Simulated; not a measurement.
## Structure relaxation of Cu3Ni

Method: DFT PBE, scalar-relativistic, plane waves, PAW. Cutoff 420 eV, Γ-centred k mesh, Gaussian smearing, no spin polarisation in the final step.

Cu3Ni was placed on the Cu3Au (L1_2) structure type (Pm-3m, No. 221), with Ni in place of Au, at a guessed volume.

```yaml
crystal:
  lattice:
    - [3.53720, 0.00000, 0.00000]
    - [0.00000, 3.53720, 0.00000]
    - [0.00000, 0.00000, 3.53720]
  atoms:
    - { symbol: Cu, position: [0.00000, 0.50000, 0.50000] }
    - { symbol: Cu, position: [0.50000, 0.00000, 0.50000] }
    - { symbol: Cu, position: [0.50000, 0.50000, 0.00000] }
    - { symbol: Ni, position: [0.00000, 0.00000, 0.00000] }
```

Cell and atoms relax at zero pressure; the relaxation can't lower the symmetry of the start. After a coarse first stage the cell is made exact in the group found at 0.06 Å.

The zero of energy is the elements' standard structures at the same level; no fitted shifts are applied.

Task: What does it relax into?

Result: It keeps Pm-3m (No. 221). The result has the Cu3Au (L1_2) structure. Conventional cell: a = 3.596 Å. Cu has 4 Ni at 2.54 Å and 8 Cu at 2.54 Å; Ni has 12 Cu at 2.54 Å.

Space group Pm-3m (No. 221). a = 3.596 Å, b = 3.596 Å, c = 3.596 Å, α = 90.00°, β = 90.00°, γ = 90.00°
| atom | site | symmetry | x | y | z |
| --- | --- | --- | --- | --- | --- |
| Cu | 3c | 4/mm.m | 0.0000 | 0.5000 | 0.5000 |
| Ni | 1a | m-3m | 0.0000 | 0.0000 | 0.0000 |

Task: What are its volume, energy, density and gap?

Result: The volume per atom is 11.63 Å³. The density is 8.90 g/cm³, the energy over the elements is 0.02 eV/atom and the gap on the 14×14×14 mesh is 0 eV (a metal).

The final run used a 14×14×14 mesh on its 4-atom cell and 0.10 eV smearing. The k mesh leaves about 4 meV/atom of noise in metals. Symmetry constrained the relaxation, so the result can be a saddle point.

Cost: 3 runs of about 1.5 core-minutes in all, on Arm Neoverse V1 (shared hosts).